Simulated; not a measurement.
## InSb: a layer's gap in an electric field

A free-standing slab of InSb, 2 atoms in a cell of 4.645 × 4.645 Å, 0.77 Å thick (honeycomb type), built from a prototype, its stability not tested in these runs. The program: PBE+D3(BJ), PAW, 420 eV, 9×9×1 mesh. A field x is applied in the vacuum along the normal, positive from the Sb side to the In side, atoms held; the gap is the least over mesh and band path.

| x (V/Å) | gap y (eV) |
| --- | --- |
| -0.20 | 0.775 |
| 0.10 | 0.754 |
| 0.20 | 0.747 |
| 0.35 | ? |

Q: Fit y = E0 + c1 x + c2 x² to the other rows, say what c1 and c2 tell, and predict the missing gap.

A: As many rows as coefficients, so the curve passes through them. y = 0.7610 − 0.07000 x + 0 x². The linear term, -0.070 eV per V/Å, needs a layer whose two sides differ, so that the two edge states have their centres apart along the normal; the quadratic term, 0 meV at the largest field, is too small for rows at 1 meV to fix. At x = 0.35 the fit asked for gives 0.737 eV. The run gave 0.735 eV, so the fit is 0.002 eV too high, small in itself but 5 % of the span of the series.

Spin-orbit coupling is left out, which matters for the bands of heavy elements. Semilocal functionals give gaps under the measured ones; changes of the gap mostly carry over better.

Run times: 4 timed runs behind this (PBE+D3(BJ) single point; inputs of 2 atoms) needed 30 s of wall time each, on one thread (processor not recorded). Launch command: `dft run input.yaml --threads 1 --pin off --max-ram 3072MiB --backend cpu --events-out ev --progress --plain --runs-dir out`. The program was a development build.
